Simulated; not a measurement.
The calculation used DFT PBE, scalar-relativistic, plane waves, PAW. All cells share a 420 eV cutoff and Γ-centred k meshes spaced at most about 0.3 Å⁻¹ (about 0.25 or finer for metals, 2π included). No spin polarisation in the final relaxations.

Each of these unrelaxed guesses is relaxed in cell and atoms within its symmetry. A guess keeps its type if space group and coordination stay and the shape of the cell changes little (axis ratios within about 15 %, angles within 6°); the volume may change.

1. Ga3BAs4

```
CELL_PARAMETERS angstrom
3.82952 0.00000 0.00000
0.00000 3.82952 0.00000
0.00000 0.00000 10.83152
ATOMIC_POSITIONS crystal
Ga 0.00000 0.00000 0.75000
Ga 0.00000 0.00000 0.25000
Ga 0.50000 0.50000 0.50000
B 0.50000 0.50000 0.00000
As 0.50000 0.00000 0.12500
As 0.00000 0.50000 0.37500
As 0.50000 0.00000 0.62500
As 0.00000 0.50000 0.87500
```

2. CdIn2O2

```
CELL_PARAMETERS angstrom
4.18006 0.00000 0.00000
0.00000 4.18006 0.00000
0.00000 0.00000 5.88635
ATOMIC_POSITIONS crystal
Cd 0.00000 0.00000 0.00000
In 0.50000 0.50000 0.74498
In 0.50000 0.50000 0.25502
O 0.50000 0.50000 0.50000
O 0.50000 0.50000 0.00000
```

Problem. Which keep their type?

Solution. Guess 1 keeps its type.

```tsv
guess	kept	start group	end group	V start (Å³/atom)	V end	b/a and c/a, end over start	nearest neighbours start	nearest neighbours end
1	yes	P-4m2	P-4m2	19.9	21.0	1.00, 1.03	As 4, B 4, Ga 4	As 4, B 4, Ga 4
2	no	P4/mmm	P4/mmm	20.6	21.7	1.00, 2.32	Cd 12, In 2, O 2	Cd 4, In 1, O 2/4
```

Neighbours count within 15 % of an atom's shortest distance; end groups are read at 0.02 Å (0.05 Å in metals).

No dispersion correction is applied, so the spacing and binding between layers, chains or molecules are poorly described (CdIn2O2 P4/mmm). Cells relaxed within their symmetry can be saddle points.

In counts of neighbours, a slash parts the counts of unlike sites.

Cost: of two of the runs behind this (PBE cell relaxation; inputs of 5 to 8 atoms), the shorter took 2.6 min of wall time and the longer 2.8 min, on one thread of Intel Xeon 6975P-C (Granite Rapids) or Intel Xeon at 2.7 GHz. Launch command: `dft run input.yaml --threads 1 --pin off --max-ram 2560MiB --backend cpu --events-out ev --progress --plain --runs-dir out`. The hosts were shared, and the program was a development build.
